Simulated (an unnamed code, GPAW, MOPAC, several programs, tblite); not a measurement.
# Many methods on one cell: GeF2 (2H monolayer)

GeF2 as a 2H monolayer, relaxed with r2SCAN in the unnamed code, was computed with several methods. The sheet's in-plane cell has a = 3.332 Å, b = 3.332 Å (γ = 120.0°), and its outermost atoms lie 2.45 Å apart along the normal. Ge is surrounded by 6 F at 2.28 Å; F is surrounded by 3 Ge at 2.28 Å. Computed, not measured; no magnetism was allowed, and whether the structure is a known phase isn't checked.

```yaml
crystal:
  lattice:
    - [3.33206, 0.00000, 0.00000]
    - [-1.66603, 2.88565, 0.00000]
    - [0.00000, 0.00000, 28.02639]
  atoms:
    - { symbol: Ge, position: [0.33333, 0.66667, 0.32113] }
    - { symbol: F, position: [0.66667, 0.33333, 0.36489] }
    - { symbol: F, position: [0.66667, 0.33333, 0.27736] }
```
Periodic in the plane only; c spans the vacuum.

Gaps and times are for a single point on this cell. Times are rough, from shared hosts (Arm Neoverse V1), and each method has its own mesh and cell size. PM6 (MOPAC), PM7 (MOPAC), GFN1-xTB (tblite), GFN2-xTB (tblite) treat a cluster of cells at its zone centre, which samples few k points: where these miss a band edge, the gap comes out too large for that reason alone. Gaps from k meshes are read at a limited set of points (mesh, symmetry points, PBE's band edges), so each method's own least gap may be somewhat smaller. xTB and the PM methods were fitted mostly to molecules, and can miss a solid's gap by electronvolts. Minimal bases can be far off for gaps. GLLB-SC's gap includes the derivative discontinuity. d marks a direct gap, i an indirect one (no mark: not told apart), a dash a value that wasn't computed or didn't pass its checks.

```json
{"method": "PM7 (MOPAC)", "kind": "semi-empirical", "gap (eV)": "10.82", "atoms computed": "27"}
{"method": "PM6 (MOPAC)", "kind": "semi-empirical", "gap (eV)": "10.09", "atoms computed": "27"}
{"method": "GFN1-xTB (tblite)", "kind": "tight binding", "gap (eV)": "2.11", "atoms computed": "27"}
{"method": "GFN2-xTB (tblite)", "kind": "tight binding", "gap (eV)": "4.99", "atoms computed": "27"}
{"method": "light PBE (260 eV and a coarse mesh)", "kind": "light plane-wave", "gap (eV)": "2.87 i", "atoms computed": "3", "processor time": "3.4 s"}
{"method": "PBE/single zeta (GPAW)", "kind": "small basis", "gap (eV)": "2.27 i", "atoms computed": "3"}
{"method": "PBE", "kind": "semilocal", "gap (eV)": "2.84 i", "atoms computed": "3", "processor time": "12 s"}
{"method": "GLLB-SC (GPAW)", "kind": "model potential", "gap (eV)": "4.63", "atoms computed": "3"}
{"method": "r2SCAN", "kind": "semilocal", "gap (eV)": "3.08 i", "atoms computed": "3", "processor time": "32 s"}
```

Against r2SCAN (3.08 eV) and with closed or daggered gaps left aside, the nearest gap at the points sampled is that of light PBE (260 eV and a coarse mesh) (-0.21 eV) and the farthest that of PM7 (MOPAC) (+7.74 eV). r2SCAN is only a yardstick of convenience: semilocal gaps usually lie below measured ones, which GLLB-SC and hybrids aim to mend.

Spin-orbit coupling is left out.
